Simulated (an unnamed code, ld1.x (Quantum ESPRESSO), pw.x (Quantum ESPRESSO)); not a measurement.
# Equation-of-state test of one RRKJ potential (titanium (Ti))

```
Element                 : titanium
Generator               : ld1.x (Quantum ESPRESSO) 7.5
Type                    : norm-conserving RRKJ (Kleinman–Bylander form)
Functional              : PBEsol
Relativity              : scalar-relativistic
Frozen core             : [Ar]
Valence charge          : 4
Reference configuration : 3d2 4s1.5 4p0 (charge +0.5)
Partial waves           : 4p (bound, empty): rc 2.90 bohr; 3d (bound): rc 1.55 bohr; 4s (bound): rc 2.40 bohr
Local potential         : the s channel
Core correction         : Bessel-smoothed model core inside 1.50 bohr
```

Atomic tests: cutoffs needed: 60 Ry and 70 Ry (the cutoffs (Ry, on a coarse ladder) from which the occupation-weighted sum of valence levels, in a spherical-Bessel basis at the reference potential, stays within 10 and 1 mRy of its value at 400 Ry); ghost test: no extra level below or beside the all-electron valence levels (p, d, s, f tested) (spherical-Bessel basis up to 400 Ry, 20 bohr box); largest excitation error: -472 meV (all-electron minus pseudo) for 3d1 4s2 4p1, out of 7 test configurations.

Crystal test: bcc Ti in pw.x 7.5, no spin, 14³ k-points, Fermi–Dirac smearing 0.01 Ry, cutoffs 85/340 Ry. The reference is all-electron LAPW (unnamed code) with the same functional, mesh and smearing; V0 and B0 come from Birch–Murnaghan fits to the pressures at five volumes. Errors are pseudo minus all-electron; Δ is the rms difference of the E(V) curves that follow from these fits, minima aligned, over ±6 % about the mean V0. Mesh and smearing are coarse, so the numbers serve the comparison and aren't converged zero-temperature values; the lattice is a test structure that the element need not adopt.

```
V (Å³/atom)  P all-electron (GPa)  P pseudo (GPa)
     15.812                  6.28           16.50
     16.228                  3.02           12.27
     16.644                  0.09            8.48
     17.060                 -2.55            5.09
     17.476                 -4.91            2.05
```

All-electron: a0 = 3.218 Å (V0 = 16.66 Å³/atom), B0 = 110.7 GPa.

Pseudopotential: mean pressure error (GPa): +8.49. The pressure does not cross zero within the volumes sampled, so no fit is given. The largest radius (2.90 bohr) exceeds half the bond length (2.63 bohr), so the spheres overlap, which is one possible source of error among others. This is a poor potential for the solid.

Task: At the middle volume, how do free energy and pressure move when the wave cutoff is lowered (ecutrho kept at four times it)?

Result:

| cutoff (Ry) | shift of F (meV/atom) | shift of P (GPa) |
| --- | --- | --- |
| 38 | +4791.6 | -120.73 |
| 51 | +786.9 | -41.53 |
| 68 | +14.9 | -2.09 |

The run at the middle volume (104 k-points, 8 iterations) took about 10 s on one core of a shared host (Neoverse-V1, 32 threads, 247 GiB, load 17).
